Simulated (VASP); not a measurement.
# AgI in VASP: notebook

The runs below take AgI through single point, with PBE.

Program: VASP 6.6.1. These are calculated values, not measurements. Logs are shortened: lines on timing, memory, paths and dates and some standing lists are left out, and cuts for length are marked.

## (1) The cell of the first run

The cell holds a sheet with vacuum, 4 atoms: a = 4.533 Å, b = 4.533 Å, c = 31.141 Å, α = 90.00°, β = 90.00°, γ = 90.00°.

The cell was built by a generator and needn't be a form met in nature.

## (2) Single point, PBE (species swapped into a sheet of the MnAs type)

INCAR reads:

```
SYSTEM = AgI
ALGO = Fast
DIPOL = 0.5 0.5 0.289
EDIFF = 1E-6
ENCUT = 520
GGA = PE
IDIPOL = 3
ISIF = 2
ISMEAR = 0
LASPH = .TRUE.
LCHARG = .TRUE.
LDIPOL = .TRUE.
LELF = .TRUE.
LREAL = .FALSE.
LVACPOTAV = .TRUE.
LVHAR = .TRUE.
LWAVE = .FALSE.
NBANDS = 26
NELM = 100
PREC = Accurate
SIGMA = 0.02
```

KPOINTS reads:

```
k-points
0
G
  6 6 1
  0 0 0
```

POSCAR reads:

```
AgI
1.0
    4.5329364268      0.0000000000      0.0000000000
    0.0000000000      4.5329364268      0.0000000000
    0.0000000000      0.0000000000     31.1409957915
Ag I
2 2
Direct
    0.5000000000      0.5000000000      0.2890080991
    0.0000000000      0.0000000000      0.2890080991
    0.0000000000      0.5000000000      0.3479147871
    0.5000000000      0.0000000000      0.2301014112
```

Potentials or basis: VASP PAW PBE potentials, release 64 (Ag, I).

Run with:

```
cat potpaw_PBE.64/Ag/POTCAR potpaw_PBE.64/I/POTCAR > POTCAR
mpirun -np 1 vasp_std > vasp.out
```

OUTCAR:

```text
SYSTEM = AgI
   EDIFF = 1E-6
   ENCUT = 520
   GGA = PE
   ISIF = 2
   ISMEAR = 0
   LASPH = .TRUE.
   LREAL = .FALSE.
   NELM = 100
   PREC = Accurate

 ion  position               nearest neighbor table
   1  0.500  0.500  0.289-   4 2.92   4 2.92   3 2.92   3 2.92   2 3.21   2 3.21   2 3.21   2 3.21

   2  0.000  0.000  0.289-   4 2.92   4 2.92   3 2.92   3 2.92   1 3.21   1 3.21   1 3.21   1 3.21

   3  0.000  0.500  0.348-   1 2.92   2 2.92   2 2.92   1 2.92
   4  0.500  0.000  0.230-   1 2.92   2 2.92   1 2.92   2 2.92

  LATTYP: Found a simple tetragonal cell.
 ALAT       =     4.5329364268
 C/A-ratio  =     6.8699387901

  Lattice vectors:

 A1 = (   4.5329364268,   0.0000000000,   0.0000000000)
 A2 = (   0.0000000000,   4.5329364268,   0.0000000000)
 A3 = (   0.0000000000,   0.0000000000,  31.1409957915)

Analysis of symmetry for initial positions (statically):
=====================================================================
 Subroutine PRICEL returns:
 Original cell was already a primitive cell.

 Routine SETGRP: Setting up the symmetry group for a
 simple tetragonal supercell.

 Subroutine GETGRP returns: Found 16 space group operations
 (whereof  4 operations were pure point group operations)
 out of a pool of 16 trial point group operations.

The static configuration has the point symmetry C_2v.
 The point group associated with its full space group is D_4h.

Analysis of symmetry for dynamics (positions and initial velocities):
=====================================================================
 Subroutine PRICEL returns:
 Original cell was already a primitive cell.

 Routine SETGRP: Setting up the symmetry group for a
 simple tetragonal supercell.

 Subroutine GETGRP returns: Found 16 space group operations
 (whereof  4 operations were pure point group operations)
 out of a pool of 16 trial point group operations.

The dynamic configuration has the point symmetry C_2v.
 The point group associated with its full space group is D_4h.

 Subroutine INISYM returns: Found 16 space group operations
 (whereof  4 operations are pure point group operations),
 and found     1 'primitive' translations

----------------------------------------------------------------------------------------

                                     Primitive cell

  volume of cell :     639.8700

  direct lattice vectors                    reciprocal lattice vectors
     4.532936427  0.000000000  0.000000000     0.220607550  0.000000000  0.000000000
     0.000000000  4.532936427  0.000000000     0.000000000  0.220607550  0.000000000
     0.000000000  0.000000000 31.140995791     0.000000000  0.000000000  0.032112011

  length of vectors
     4.532936427  4.532936427 31.140995791     0.220607550  0.220607550  0.032112011

  position of ions in fractional coordinates (direct lattice)
     0.500000000  0.500000000  0.289008099
     0.000000000  0.000000000  0.289008099
     0.000000000  0.500000000  0.347914787
     0.500000000  0.000000000  0.230101411

  ion indices of the primitive-cell ions
   primitive index   ion index
                 1           1
                 2           2
                 3           3
                 4           4

----------------------------------------------------------------------------------------

 KPOINTS: k-points

Automatic generation of k-mesh.
 Grid dimensions read from file:
 generate k-points for:    6    6    1

 Generating k-lattice:

  Cartesian coordinates                     Fractional coordinates (reciprocal lattice)
     0.036767925  0.000000000  0.000000000     0.166666667  0.000000000  0.000000000
     0.000000000  0.036767925  0.000000000     0.000000000  0.166666667  0.000000000
     0.000000000  0.000000000  0.032112011     0.000000000  0.000000000  1.000000000

  Length of vectors
     0.036767925  0.036767925  0.032112011

  Shift w.r.t. Gamma in fractional coordinates (k-lattice)
     0.000000000  0.000000000  0.000000000

 Subroutine IBZKPT returns following result:
 ===========================================

 Found     10 irreducible k-points:

 Following reciprocal coordinates:
            Coordinates               Weight
  0.000000  0.000000  0.000000      1.000000
  0.166667  0.000000  0.000000      4.000000
  0.333333  0.000000  0.000000      4.000000
  0.500000  0.000000  0.000000      2.000000
  0.166667  0.166667  0.000000      4.000000
  0.333333  0.166667  0.000000      8.000000
  0.500000  0.166667  0.000000      4.000000
  0.333333  0.333333  0.000000      4.000000
  0.500000  0.333333  0.000000      4.000000
  0.500000  0.500000  0.000000      1.000000
   k-points           NKPTS =     10   k-points in BZ     NKDIM =     10   number of bands    NBANDS=     26
   number of dos      NEDOS =    301   number of ions     NIONS =      4
   total plane-waves  NPLWV = 311040
   dimension x,y,z NGX =    36 NGY =   36 NGZ =  240
   dimension x,y,z NGXF=    72 NGYF=   72 NGZF=  480
   ions per type =               2   2
   NGX,Y,Z   is equivalent  to a cutoff of  13.20, 13.20, 12.81 a.u.
   NGXF,Y,Z  is equivalent  to a cutoff of  26.41, 26.41, 25.62 a.u.
 SYSTEM =  AgI
   PREC   = accura    normal or accurate (medium, high low for compatibility)
   ISTART =      0    job   : 0-new  1-cont  2-samecut
   ICHARG =      2    charge: 1-file 2-atom 10-const
   ISPIN  =      1    spin polarized calculation?
   LNONCOLLINEAR =      F non collinear calculations
   LSORBIT =      F    spin-orbit coupling
   LASPH  =      T    aspherical Exc in radial PAW
   ENCUT  =  520.0 eV  38.22 Ry    6.18 a.u.   8.43  8.43 57.90*2*pi/ulx,y,z
   NELM   =    100;   NELMIN=  2; NELMDL= -5     # of ELM steps
   EDIFF  = 0.1E-05   stopping-criterion for ELM
   LREAL  =      F    real-space projection
   EDIFFG = 0.1E-04   stopping-criterion for IOM
   NSW    =      0    number of steps for IOM
   IBRION =     -1    ionic relax: 0-MD 1-quasi-New 2-CG
   NFREE  =      0    steps in history (QN), initial steepest desc. (CG)
   ISIF   =      2    stress and relaxation
   ISYM   =      2    0-nonsym 1-usesym 2-fastsym
   POTIM  = 0.5000    time-step for ionic-motion
   TEBEG  =    0.0;   TEEND  =   0.0 temperature during run
   PSTRESS=    0.0 pullay stress
   NELECT =      36.0000    total number of electrons
   NUPDOWN=      -1.0000    fix difference up-down
   EMIN   =  10.00;   EMAX   =-10.00  energy-range for DOS
   EFERMI =   0.00;   METHOD = LEGACY
   ISMEAR =     0;   SIGMA  =   0.02  broadening in eV -4-tet -1-fermi 0-gaus
   EFERMI_NEDOS =   21; number of points for ismear=-14 and -15
   IALGO  =     68    algorithm
   IMIX   =      4    mixing-type and parameters
     AMIX     =   0.40;   BMIX     =  1.00
     AMIX_MAG =   1.60;   BMIX_MAG =  1.00
  volume/ion in A,a.u.               =     159.97      1079.51
  Fermi-wavevector in a.u.,A,eV,Ry     =   0.627305  1.185434  5.354042  0.393511
  Thomas-Fermi vector in A             =   1.688858
   LORBIT       =      0    0 simple, 1 ext, 2 COOP (PROOUT), +10 PAW based schemes
   GGA     = PE    functional components
   LHFCALC =     F    Hartree Fock is set to
   AEXX    =    0.0000 exact exchange contribution
   IVDW    =     0    specifies the selected vdW correction
   LEPSILON=     F    determine dielectric tensor
   LRPA    =     F    only Hartree local field effects (RPA)
 non-spin polarized calculation
 RMM-DIIS sequential band-by-band and
 Gauss-broadening in eV      SIGMA  =   0.02
  energy-cutoff  :      520.00
  volume of cell :      639.87
 maximum number of plane-waves:     17265
 NGX is ok and might be reduce to    36
   NGX = 17   NGY = 17   NGZ =115

 dipolmoment           0.000000      0.000000     -0.000002 electrons x Angstroem

 number of electron      35.9999997 magnetization

 dipolmoment           0.000000      0.000000      0.000005 electrons x Angstroem

 Free energy of the ion-electron system (eV)
  ---------------------------------------------------
  ext. energy  EPLUGINS =         0.00000000
  ---------------------------------------------------
  free energy    TOTEN  =        -9.48509982 eV

  energy without entropy =       -9.48509982  energy(sigma->0) =       -9.48509982

 E-fermi :  -3.7898     XC(G=0):  -2.1385

 val. band max:       -3.9356961733   @ k =   0.0000   0.0000   0.0000
 cond. band min:      -1.7569593805   @ k =   0.0000   0.0000   0.0000
 fundamental gap:      2.1787367928
 Fermi energy:        -3.7897608227

 k-point     1 :       0.0000    0.0000    0.0000
  band No.  band energies     occupation
      1     -16.1043      2.00000
      2     -15.9006      2.00000
      3      -8.1744      2.00000
      4      -8.0020      2.00000
      5      -7.7785      2.00000
      6      -7.7785      2.00000
[... 18 lines left out ...]
     25       1.9299      0.00000
     26       2.1675      0.00000

 k-point     2 :       0.1667    0.0000    0.0000
  band No.  band energies     occupation
      1     -16.0643      2.00000
      2     -15.8872      2.00000
      3      -8.0445      2.00000
      4      -7.9062      2.00000
      5      -7.7803      2.00000
      6      -7.7646      2.00000
[... 18 lines left out ...]
     25       2.1590      0.00000
     26       2.1726      0.00000

 k-point     3 :       0.3333    0.0000    0.0000
  band No.  band energies     occupation
      1     -15.9726      2.00000
      2     -15.8696      2.00000
      3      -7.7370      2.00000
      4      -7.7050      2.00000
      5      -7.6717      2.00000
      6      -7.6663      2.00000
[... 18 lines left out ...]
     25       2.5782      0.00000
     26       2.6705      0.00000

 k-point     4 :       0.5000    0.0000    0.0000
  band No.  band energies     occupation
      1     -15.8931      2.00000
      2     -15.8931      2.00000
      3      -7.5642      2.00000
      4      -7.5642      2.00000
      5      -7.4703      2.00000
      6      -7.4703      2.00000
[... 18 lines left out ...]
     25       3.1753      0.00000
     26       3.2058      0.00000

 k-point     5 :       0.1667    0.1667    0.0000
  band No.  band energies     occupation
      1     -16.0264      2.00000
      2     -15.8725      2.00000
      3      -7.9824      2.00000
      4      -7.8422      2.00000
      5      -7.8111      2.00000
      6      -7.6237      2.00000
[... 18 lines left out ...]
     25       2.2833      0.00000
     26       2.7143      0.00000

 k-point     6 :       0.3333    0.1667    0.0000
  band No.  band energies     occupation
      1     -15.9403      2.00000
      2     -15.8508      2.00000
      3      -7.9276      2.00000
      4      -7.6537      2.00000
      5      -7.5831      2.00000
      6      -7.4565      2.00000
[... 18 lines left out ...]
     25       2.7209      0.00000
     26       2.9366      0.00000

 k-point     7 :       0.5000    0.1667    0.0000
  band No.  band energies     occupation
      1     -15.8679      2.00000
      2     -15.8679      2.00000
      3      -7.7379      2.00000
      4      -7.7379      2.00000
      5      -7.4631      2.00000
      6      -7.4631      2.00000
[... 18 lines left out ...]
     25       3.2008      0.00000
     26       3.2009      0.00000

 k-point     8 :       0.3333    0.3333    0.0000
  band No.  band energies     occupation
      1     -15.8692      2.00000
      2     -15.8172      2.00000
      3      -8.0269      2.00000
      4      -7.6890      2.00000
      5      -7.5281      2.00000
      6      -7.3890      2.00000
[... 18 lines left out ...]
     25       3.5221      0.00000
     26       3.5945      0.00000

 k-point     9 :       0.5000    0.3333    0.0000
  band No.  band energies     occupation
      1     -15.8164      2.00000
      2     -15.8164      2.00000
      3      -7.9433      2.00000
      4      -7.9433      2.00000
      5      -7.3757      2.00000
      6      -7.3757      2.00000
[... 18 lines left out ...]
     25       3.8288      0.00000
     26       3.8289      0.00000

 k-point    10 :       0.5000    0.5000    0.0000
  band No.  band energies     occupation
      1     -15.7900      2.00000
      2     -15.7900      2.00000
      3      -8.0231      2.00000
      4      -8.0231      2.00000
      5      -7.3224      2.00000
      6      -7.3224      2.00000
[... 18 lines left out ...]
     25       3.6344      0.00000
     26       3.6344      0.00000

------------------------ aborting loop because EDIFF is reached ----------------------------------------

  FORCE on cell =-STRESS in cart. coord.  units (eV):
  Direction    XX          YY          ZZ          XY          YZ          ZX
  --------------------------------------------------------------------------------------
  -------------------------------------------------------------------------------------
  Total       -0.0570916     -0.0570916     -0.0405345      0.0000000     -0.0000000      0.0000000
  in kB       -0.1429523     -0.1429523     -0.1014947      0.0000000     -0.0000000      0.0000000
  external PRESSURE =      -0.1291331 kB  Pullay stress =       0.0000000 kB

 VOLUME and BASIS-vectors are now :
 -----------------------------------------------------------------------------
  energy-cutoff  :      520.00
  volume of cell :      639.87
      direct lattice vectors                 reciprocal lattice vectors
     4.532936427  0.000000000  0.000000000     0.220607550  0.000000000  0.000000000
     0.000000000  4.532936427  0.000000000     0.000000000  0.220607550  0.000000000
     0.000000000  0.000000000 31.140995791     0.000000000  0.000000000  0.032112011

 POSITION                                       TOTAL-FORCE (eV/Angst)
 -----------------------------------------------------------------------------------
      2.26647      2.26647      9.00000        -0.000000      0.000000      0.000000
      0.00000      0.00000      9.00000         0.000000      0.000000      0.000000
      0.00000      2.26647     10.83441        -0.000000     -0.000000     -0.005794
      2.26647      0.00000      7.16559        -0.000000     -0.000000      0.005794
 -----------------------------------------------------------------------------------
    total drift:                                0.000000      0.000000      0.000062

  FREE ENERGIE OF THE ION-ELECTRON SYSTEM (eV)
  ---------------------------------------------------
  free  energy   TOTEN  =        -9.4850998199 eV

  energy  without entropy=       -9.4850998199  energy(sigma->0) =       -9.48509982

 vacuum level on the upper side and lower side of the slab         1.816         1.816
```

Run time: 3.4 min. Hardware: 1 thread of Intel Xeon Platinum 8488C (Sapphire Rapids), shared host; peak memory 0.66 GiB.

What came out:

* Free energy: -9.4851 eV
* Largest force: 0.006 eV/Å
* Band gap on the k mesh: 2.18 eV, direct
* Ionisation potential of the upper face: 5.75 eV

Forces in eV/Å, atoms in the order of the input:
```
Ag   0.000  0.000  0.000
Ag   0.000  0.000  0.000
I    0.000  0.000 -0.006
I    0.000  0.000  0.006
```

Caveat: spin-orbit coupling is left out, which moves the levels of the heavy elements.

(Part 1 of 2 ends here.)
